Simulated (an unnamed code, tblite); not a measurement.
RbAgI$_{2}$: GFN1-xTB, run from Python

These are simulated results from tblite 0.8.0, not measurements. The cell was built from a prototype and was relaxed with r2SCAN in plane waves (unnamed code). It may be hypothetical. All runs are without spin polarisation.

Space group P4/mmm (No. 123), tetragonal; a = 4.810 Å, c = 6.780 Å in the conventional setting, 39.21 Å³ an atom. Rb is surrounded by 6 I at 3.39–3.40 Å; I is surrounded by 2 Rb at 3.39 Å and 4 Ag at 3.40 Å; Ag is surrounded by 6 I at 3.39–3.40 Å; I is surrounded by 2 Ag at 3.39 Å and 4 Rb at 3.40 Å.

tblite solves periodic systems at the zone centre alone, so the script builds a cluster of 2×2×2 conventional cells (32 atoms), which folds in a coarse mesh of k points.

The script, run.py:

```python
import json
from ase import Atoms
from ase.build import make_supercell
from ase.units import Bohr, GPa, Hartree
from tblite.interface import Calculator

atoms = Atoms(['Rb', 'I', 'Ag', 'I'],
              cell=[[4.80971259, 0.0, 0.0], [0.0, 4.80971259, 0.0], [0.0, 0.0, 6.77995493]],
              scaled_positions=[[0.0, 0.0, 0.0], [0.0, 0.0, 0.5], [0.5, 0.5, 0.5], [0.5, 0.5, 0.0]],
              pbc=True)
cluster = make_supercell(atoms, [[2, 0, 0], [0, 2, 0], [0, 0, 2]])
calc = Calculator('GFN1-xTB', cluster.numbers, cluster.positions / Bohr, lattice=cluster.cell[:] / Bohr, periodic=cluster.pbc)
calc.set('temperature', 0.02 / Hartree)
calc.set('max-iter', 150)
res = calc.singlepoint()
levels = res.get('orbital-energies') * Hartree
nv = round(res.get('orbital-occupations').sum() / 2)
cells = len(cluster) // len(atoms)
out = {'energy_per_cell': res.get('energy') * Hartree / cells, 'homo': levels[nv - 1], 'lumo': levels[nv],
       'stress': (-res.get('virial') * Hartree / cluster.get_volume() / GPa).tolist(), 'charges': res.get('charges')[:len(atoms)].tolist(), 'electrons': 2 * nv / cells}
json.dump(out, open('results.json', 'w'))
for key, value in out.items():
    print(key, value)
```

Command: `python run.py`.

The log:

```
------------------------------------------------------------
  cycle        total energy    energy error   density error
------------------------------------------------------------
      1     -95.21221509232  -9.5119964E+01   7.9149989E-01
      2     -63.74445077913   3.1467764E+01   4.9059533E-01
      3      729.0880106985   7.9283246E+02   1.9280829E+00
      4     -96.36334177997  -8.2545135E+02   3.1164918E-01
      5     -96.51989200241  -1.5655022E-01   8.0502754E-02
      6     -98.10551006378  -1.5856181E+00   1.4189338E-02
      7     -98.10351578223   1.9942816E-03   1.0595851E-02
      8     -98.10526560191  -1.7498197E-03   5.8705950E-03
      9     -98.10651577600  -1.2501741E-03   3.2154639E-03
     10     -98.10664675316  -1.3097716E-04   7.7594261E-04
     11     -98.10666280706  -1.6053895E-05   2.9740249E-04
     12     -98.10667779433  -1.4987267E-05   5.3811695E-05
     13     -98.10667850231  -7.0798710E-07   1.7861208E-05
------------------------------------------------------------

energy_per_cell -333.70233753686557
homo 10.652720673082156
lumo 11.5428104575991
stress [[-0.8013911910164762, 0.00016114305550364306, 7.778033637554616e-06], [0.00016114305550362571, -0.8013911910153174, 7.778033635475807e-06], [7.77803363755697e-06, 7.778033635488162e-06, -3.4426879324381603]]
charges [0.5698628762483484, -0.2816893274015266, 0.053553060148902265, -0.3414099003708906]
electrons 26.0
```

The cycle table is in hartree for the whole cluster, and the lines after it are in eV (the energy for one cell). The printed stress is in GPa and positive in compression, and the pressure is its mean diagonal.

GFN1-xTB gives a gap of 0.89 eV. On the same cell, plane-wave PBE (unnamed code, 6×6×4 k points and the special points) gives a gap of 0.97 eV and r2SCAN a gap of 1.53 eV; on shared hosts these took about 12 and 28 core-seconds on the 4-atom cell. Spin-orbit coupling, left out in all these runs, can cut or reorder the gap by tenths of an eV, up to about 1 eV with Pb or Bi. xTB was fitted to molecules, so gaps, charges and pressures of solids can be far off, and the gap also depends on the size of the cluster.

The same script was run on cells scaled at fixed shape and fractional coordinates:

```csv
volume (Å³/atom),energy (meV/atom),"pressure (GPa, positive in compression)",gap (eV)
34.51,7.4,2.89,0.89
36.86,-12.8,0.08,0.90
39.21,0.0,-1.68,0.89
41.56,33.4,-2.78,0.86
43.92,79.7,-3.46,0.82
```

A Birch-Murnaghan fit puts the minimum at 36.95 Å³/atom, 5.8 % below the given cell, with a bulk modulus of 34.1 GPa at fixed shape.

xTB was fitted mostly to molecules, and a small cluster samples few k points, so gaps, pressures and kinks along a curve can be far from a solid's.

Spin-orbit coupling is left out, which matters wherever the heavy atoms make up the band edges.
